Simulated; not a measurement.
# What strain does to CsI (rocksalt)

Rocksalt CsI, relaxed with r2SCAN in a plane-wave code. Space group Fm-3m (No. 225), cubic; conventional cell a = 7.786 Å, 59.01 Å³ an atom. Around Cs lie 6 I at 3.89 Å; around I lie 6 Cs at 3.89 Å.

The axes x, y and z are those of this cell:
```yaml
crystal:
  lattice:
    - [0.00000, 3.89321, 3.89321]
    - [3.89321, 0.00000, 3.89321]
    - [3.89321, 3.89321, 0.00000]
  atoms:
    - { symbol: Cs, position: [0.00000, 0.00000, 0.00000] }
    - { symbol: I, position: [0.50000, 0.50000, 0.50000] }
```

Unstrained: The PBE gap is direct at Γ: 3.925 eV. With r2SCAN the gap is 4.477 eV and direct, at Γ. The HSE06 gap is direct at Γ: 4.886 eV. Meshes: PBE 6×6×6, r2SCAN 6×6×6, HSE06 4×4×4. Strains are changes of length per length. After each strain the atoms were relaxed again with r2SCAN within the symmetry that the strain leaves, so tilts or polar shifts that break it weren't tested; points keep the names that they have in the unstrained zone. The calculation is spin-unpolarised, and the structure need not be a phase that has been made.

Changes of the least gap in eV (an overlap counts as a negative gap):

| strain | volume change (%) | space group | PBE | r2SCAN | HSE06 | energy rise, r2SCAN (meV/atom) |
| --- | --- | --- | --- | --- | --- | --- |
| uniaxial -0.64 % along [111] | -0.6 | R-3m | +0.008 | +0.009 | +0.009 | 0.1 |
| epitaxial -1.87 % in the plane normal to [111], free normal strain +2.44 % | -1.4 | R-3m | +0.001 | +0.001 | +0.003 | 1.3 |
| isotropic +3.69 % on every length | +11.5 | Fm-3m | -0.218 | -0.219 | -0.234 | 18.4 |

Uniaxial -0.64 % along [111], other directions held. HSE06: the gap goes from 4.886 to 4.895 eV (+0.009 eV). Stress change with r2SCAN, compression positive: xx +0.06, yy +0.06, zz +0.06 GPa.

Epitaxial -1.87 % in the plane normal to [111], free normal strain +2.44 %. HSE06: the gap goes from 4.886 to 4.889 eV (+0.003 eV); with r2SCAN the top three valence levels at Γ, degenerate before, become 2+1 from the top over 56 meV. Stress change with r2SCAN, compression positive: xx +0.12, yy +0.12, zz +0.12, xy -0.06, xz -0.06, yz -0.06 GPa.

Isotropic +3.69 % on every length. HSE06: the gap goes from 4.886 to 4.652 eV (-0.234 eV). Stress change with r2SCAN, compression positive: xx -0.79, yy -0.79, zz -0.79 GPa. For HSE06, dE_g/d ln V = -2.2 eV over this step.

Spin-orbit coupling is left out, which matters wherever the heavy atoms make up the band edges.

The meshes of the hybrids are coarse, so their gaps aren't converged to the digits shown.

The splittings at Γ are without spin-orbit coupling, which regroups them where it is of like size or larger.

Cost: 15 timed runs behind this (inputs of 2 atoms) took 0.84 to 52 s of wall time each (median 3 s), on 2 to 4 threads (processor not recorded). Among them: PBE single point (3 runs), 0.84 to 1.2 s each on 4 threads; PBE band structure, 2.4 s on 2 threads; r2SCAN single point (4 runs), 2 to 4 s each on 2 to 4 threads; PBE relaxation, 3 s on 2 threads; r2SCAN relaxation, 11 s on 2 threads; HSE06 single point (4 runs), 26 to 52 s each on 2 to 4 threads. The times give a sense of scale, and aren't a controlled comparison. The program was a development build.
